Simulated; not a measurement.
The calculation used an electronic-structure code, DFT PBE, scalar-relativistic, plane waves, PAW, and for the lanthanide a 4f-in-core norm-conserving potential. All cells share a 690 eV cutoff and Γ-centred k meshes spaced at most about 0.3 Å⁻¹ (about 0.25 or finer for metals, 2π included). Collinear spin in cells that started with moments and kept them past the coarse steps, no spin elsewhere.

Temperature and zero-point effects are left out.

Two relaxed structures of HoNbTe3:

A. (site moments Nb 0.6 μB)

```
CELL_PARAMETERS angstrom
3.92158 0.00000 0.00000
0.00000 3.92158 0.00000
0.00000 0.00000 9.59096
ATOMIC_POSITIONS crystal
Ho 0.50000 0.50000 0.00000
Nb 0.00000 0.00000 0.50000
Te 0.50000 0.50000 0.33214
Te 0.50000 0.50000 0.66786
Te 0.00000 0.00000 0.00000
```

B. (site moments Nb 0.2 μB)

```
CELL_PARAMETERS angstrom
5.41619 0.00000 0.00000
0.00000 5.41619 0.00000
0.00000 0.00000 5.41619
ATOMIC_POSITIONS crystal
Ho 0.00000 0.00000 0.00000
Nb 0.50000 0.50000 0.50000
Te 0.00000 0.50000 0.50000
Te 0.50000 0.00000 0.50000
Te 0.50000 0.50000 0.00000
```

Question: Which would you expect to be lower, and how large is the difference?

Answer: A is lower, by 283 meV/atom. A has space group P4/mmm (No. 123), 29.5 Å³/atom and no gap on its mesh; B has the cubic perovskite type, space group Pm-3m (No. 221), 31.8 Å³/atom and no gap. Counting Te atoms around Ho and Nb (those within 1.25 times the shortest such distance or 1.15 times the sum of covalent radii; a plus sign parts nearer from farther groups), A has Ho 4+2, Nb 8 and B has Ho 12, Nb 6. The denser one is the lower, and pressure would at first widen the difference. Both come from invented guesses. A third cell relaxed alike, in P6_3/mmc, lies 45 meV/atom below the lower of the two.

These runs have no spin–orbit coupling, which can matter for Te. Another magnetic order may lie lower. Cells relaxed within their symmetry can be saddle points.

The lanthanide is trivalent by construction, without f bands, f moments or other valences.

Cost: 3 of the runs behind this (PBE cell relaxation; inputs of 5 to 10 atoms) needed 4.3 to 13 min of wall time each, on one thread of Arm Neoverse V1. Launch command: `dft run input.yaml --threads 1 --pin off --max-ram 2560MiB --backend cpu --events-out ev --progress --plain --runs-dir out`. The hosts were shared, and the program was a development build.
